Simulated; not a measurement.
Level of theory: DFT PBE, scalar-relativistic, plane waves, PAW. All cells share a 420 eV cutoff and Γ-centred k meshes spaced about 0.3 Å⁻¹ or finer (0.25 for metals, 2π included). No spin polarisation.

All energies are static (0 K, no zero-point motion).

Compare these two cells of HfB2N4, each relaxed at this level.

1.

Space group Amm2 (No. 38). a = 2.945 Å, b = 8.691 Å, c = 4.570 Å, α = 90.00°, β = 90.00°, γ = 90.00°
| atom | site | symmetry | x | y | z |
| --- | --- | --- | --- | --- | --- |
| Hf | 2a | mm2 | 0.0000 | 0.0000 | 0.6697 |
| B | 4e | m.. | 0.5000 | 0.1773 | 0.1262 |
| N | 4d | m.. | 0.0000 | 0.0882 | 0.2325 |
| N | 4e | m.. | 0.5000 | 0.1718 | 0.7904 |

2.

Space group I-4 (No. 82). a = 4.675 Å, b = 4.675 Å, c = 5.771 Å, α = 90.00°, β = 90.00°, γ = 90.00°
```json
{"atom": "Hf", "site": "2a", "symmetry": "-4..", "x": "0.0000", "y": "0.0000", "z": "0.0000"}
{"atom": "B", "site": "2d", "symmetry": "-4..", "x": "0.5000", "y": "0.0000", "z": "0.2500"}
{"atom": "B", "site": "2b", "symmetry": "-4..", "x": "0.0000", "y": "0.0000", "z": "0.5000"}
{"atom": "N", "site": "8g", "symmetry": "1", "x": "0.8469", "y": "0.2406", "z": "0.6341"}
```

**Question.** Which would you expect to be lower, and how large is the difference?

**Answer.** Cell 1 is lower, by 187 meV/atom. Cell 1 has space group Amm2 (No. 38), 8.4 Å³/atom and a gap of 1.16 eV on its mesh; cell 2 has space group I-4 (No. 82), 9.0 Å³/atom and no gap. Counting N atoms around B and Hf (those within 1.25 times the shortest such distance or 1.15 times the sum of covalent radii, 1.27 where that leaves under three; a plus sign parts nearer from farther groups), cell 1 has Hf 6+2, B 2+2 and cell 2 has Hf 4+4, B 4. Cell 1 holds N–N pairs (shortest 1.53 Å); in cell 2 the shortest N–N distance is 2.40 Å. The denser one is the lower, and pressure would at first widen the difference. Both come from trial cells of a structure search, whose lowest cell (P1, 10.8 Å³/atom) lies 131 meV/atom below the lower of the two.

These runs have no spin–orbit coupling, which can matter for Hf. Kohn–Sham gaps at this level usually fall short of measured ones. Cells relaxed within their symmetry can be saddle points. Some candidate types were left out of the draw beforehand, so a known form may be missing.

Cost: 3 of the runs behind this (PBE cell relaxation; inputs of 7 atoms) took 24 s to 2.2 min of wall time each, on one thread of AMD EPYC 9R45 (Zen 5). Launch command: `dft run input.yaml --threads 1 --pin off --max-ram 2560MiB --backend cpu --events-out ev --progress --plain --runs-dir out`. The hosts were shared, and the program was a development build.
